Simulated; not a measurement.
Geometry optimisation: input, command and trajectory.

```yaml
crystal:
  lattice:
    - [0.0, 3.0258647606, 3.0258647606]
    - [3.0258647606, 0.0, 3.0258647606]
    - [3.0258647606, 3.0258647606, 0.0]
  atoms:
    - { symbol: "Y", position: [0.0, 0.0, 0.0] }
    - { symbol: Re, position: [0.25, 0.25, 0.25] }
    - { symbol: Re, position: [0.75, 0.75, 0.75] }
basis:
  ecutwfc: 420
kpoints:
  mp_grid: { grid: [6, 6, 6] }
hamiltonian:
  xc: pbe
scf:
  occupations: { method: gaussian, width: 0.1 }
  lower_state_search: "off"
output:
  forces: true
  stress: true
  eigenvalues: true
relax:
  adjacent_minimum: "off"
  f_tol: 0.04
  max_steps: 70
  cell: { stress_tol: 0.4 }
```

```bash
dft run input.yaml --threads 1 --pin off --max-ram 2560MiB --backend cpu --events-out ev --progress --plain --runs-dir out
```

Method: DFT PBE, scalar-relativistic, plane waves, PAW.

Of 4 frames 4 are shown, positions in Å and forces in eV/Å; the SCF threshold varies from step to step. Steps run on the plane waves of an earlier cell, with a Pulay correction in the pressure. The basis is chosen afresh for the last frame, the zero of the energies, and at times for earlier ones too; energy and pressure step there, also at an unchanged geometry.

```xyz
3
Lattice="0.0000 3.0259 3.0259 3.0259 0.0000 3.0259 3.0259 3.0259 0.0000" Properties=species:S:1:pos:R:3:forces:R:3 pbc="T T T" step=1 free_energy_over_end_meV_per_atom=148.49 pressure_GPa=19.87
Y     0.0000    0.0000    0.0000    0.0000    0.0000    0.0000
Re    1.5129    1.5129    1.5129    0.0000    0.0000    0.0000
Re    4.5388    4.5388    4.5388    0.0000    0.0000    0.0000
3
Lattice="0.0000 3.1753 3.1753 3.1753 0.0000 3.1753 3.1753 3.1753 0.0000" Properties=species:S:1:pos:R:3:forces:R:3 pbc="T T T" step=2 free_energy_over_end_meV_per_atom=1.52 pressure_GPa=-0.72
Y     0.0000    0.0000    0.0000    0.0000    0.0000    0.0000
Re    1.5877    1.5877    1.5877    0.0000    0.0000    0.0000
Re    4.7630    4.7630    4.7630    0.0000    0.0000    0.0000
3
Lattice="0.0000 3.1695 3.1695 3.1695 0.0000 3.1695 3.1695 3.1695 0.0000" Properties=species:S:1:pos:R:3:forces:R:3 pbc="T T T" step=3 free_energy_over_end_meV_per_atom=1.15 pressure_GPa=-0.16
Y     0.0000    0.0000    0.0000    0.0000    0.0000    0.0000
Re    1.5848    1.5848    1.5848    0.0000    0.0000    0.0000
Re    4.7543    4.7543    4.7543    0.0000    0.0000    0.0000
3
Lattice="0.0000 3.1695 3.1695 3.1695 0.0000 3.1695 3.1695 3.1695 0.0000" Properties=species:S:1:pos:R:3:forces:R:3 pbc="T T T" step=4 free_energy_over_end_meV_per_atom=0.00 pressure_GPa=-0.15
Y     0.0000    0.0000    0.0000    0.0000    0.0000    0.0000
Re    1.5848    1.5848    1.5848    0.0000    0.0000    0.0000
Re    4.7543    4.7543    4.7543    0.0000    0.0000    0.0000
```

The start puts this composition into another compound's structure type, which needn't suit it. At the end the space group is Fm-3m (tolerance 0.05 Å).

Time: 8.8 s on 1 thread of Arm Neoverse V1, on a shared host, peak memory 0.33 GiB.

The k mesh is coarse. Spin–orbit coupling is left out, which can shift energies with elements as heavy as these.